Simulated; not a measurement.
Theory: DFT PBE, scalar-relativistic, plane waves, PAW. All cells share a 420 eV cutoff and Γ-centred k meshes spaced at most about 0.3 Å⁻¹ (about 0.25 or finer for metals, 2π included). No spin polarisation in the final relaxations.

These are static total energies at zero pressure. All come from trial cells, and lower structures may exist.

Question: These unrelaxed guesses for Sc2Si3Se are each relaxed within their symmetry. Order them by the energy at which they end, lowest first.
A.

Space group Cmmm (No. 65). a = 5.338 Å, b = 8.981 Å, c = 4.211 Å, α = 90.00°, β = 90.00°, γ = 90.00°
```json
{"atom": "Sc", "site": "4f", "symmetry": "..2/m", "x": "0.2500", "y": "0.2500", "z": "0.5000"}
{"atom": "Si", "site": "4i", "symmetry": "m2m", "x": "0.5000", "y": "0.3376", "z": "0.0000"}
{"atom": "Si", "site": "2d", "symmetry": "mmm", "x": "0.0000", "y": "0.0000", "z": "0.5000"}
{"atom": "Se", "site": "2b", "symmetry": "mmm", "x": "0.5000", "y": "0.0000", "z": "0.0000"}
```

B.

Space group P-3m1 (No. 164). a = 4.432 Å, b = 4.432 Å, c = 7.051 Å, α = 90.00°, β = 90.00°, γ = 120.00°
```
atom  site  symmetry       x       y       z
  Sc    2d       3m. 0.6667  0.3333  0.7473
  Si    2d       3m. 0.6667  0.3333  0.3521
  Si    1b      -3m. 0.0000  0.0000  0.5000
  Se    1a      -3m. 0.0000  0.0000  0.0000
```

C.

Space group P6mm (No. 183). a = 5.601 Å, b = 5.601 Å, c = 4.137 Å, α = 90.00°, β = 90.00°, γ = 120.00°
| atom | site | symmetry | x | y | z |
| --- | --- | --- | --- | --- | --- |
| Sc | 2b | 3m. | 0.6667 | 0.3333 | 0.4961 |
| Si | 3c | 2mm | 0.0000 | 0.5000 | 0.9950 |
| Se | 1a | 6mm | 0.0000 | 0.0000 | 0.1926 |

D.

Space group R-3m:H (No. 166). a = 5.578 Å, b = 5.578 Å, c = 13.395 Å, α = 90.00°, β = 90.00°, γ = 120.00°
| atom | site | symmetry | x | y | z |
| --- | --- | --- | --- | --- | --- |
| Sc | 6c | 3m | 0.3333 | 0.6667 | 0.2912 |
| Si | 9d | .2/m | 0.8333 | 0.1667 | 0.1667 |
| Se | 3a | -3m | 0.0000 | 0.0000 | 0.0000 |

Answer: B (ends in P-3m1, 0 meV/atom), A (ends in Cmmm, 198 meV/atom), C (ends in P6/mmm, 248 meV/atom), D (ends in R-3m, 289 meV/atom).

A magnetic state wasn't ruled out in cells without spin, among them P6/mmm. Cells relaxed within their symmetry can be saddle points. Some types were kept out of the candidates beforehand, so the set may lack a known form.

Run times: 4 of the runs behind this (PBE cell relaxation; inputs of 6 atoms) took 3.4 to 9.8 min of wall time each, on one thread of AMD EPYC 7571. Launch command: `dft run input.yaml --threads 1 --pin off --max-ram 2560MiB --backend cpu --events-out ev --progress --plain --runs-dir out`. The hosts were shared with other jobs. The program was a development build.
